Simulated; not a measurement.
An input (plane waves, PAW) for BaPb in the CsCl-type structure that has something wrong with it:

```yaml
crystal:
  lattice:
    - [4.2961600145, 0.0, 0.0]
    - [0.0, 4.2961600145, 0.0]
    - [0.0, 0.0, 4.2961600145]
  atoms:
    - { symbol: Ba, position: [0.0, 0.0, 0.0] }
    - { symbol: Pb, position: [0.5, 0.5, 0.5] }
basis:
  ecutwfc: "520 ev"
  ecutrho_ratio: 4
kpoints:
  mp_grid: { grid: [8, 8, 8] }
hamiltonian:
  xc: r2scan
scf:
  occupations: { method: gaussian, width: 0.05 }
  max_iter: 60
output:
  forces: true
  stress: true
```

Launched as:
```sh
dft run input.yaml --threads 2 --pin off --max-ram 2662MiB --backend cpu --events-out ev --progress --plain --runs-dir out
```

What is wrong with it?

A cutoff in the wrong unit. Against the sound input: basis.ecutwfc: 500 → "520 ev" (the cap on iterations is only a precaution).

What the program printed:

```
Error: YAML parse error: error: line 10 column 12: unknown unit factor `ev` — a unit is read by its exact case: `eV` is a unit here, `ev` is not
  --> <input>:10:12
   |
```

The input was refused before any iteration. It ran for 0.02 s on 2 threads of Arm Neoverse V2, on a shared host, peak memory 0.021 GiB. The run before the change (r²SCAN, 500 eV, 8×8×8 mesh) gave:

| run | P (GPa) | gap on the mesh (eV) | cell moment (μB) | largest force component (eV/Å) |
| --- | --- | --- | --- | --- |
| sound | 0.0 | metal | – | 0.000 |

The structure was built from a prototype; whether the compound forms in it isn't claimed.
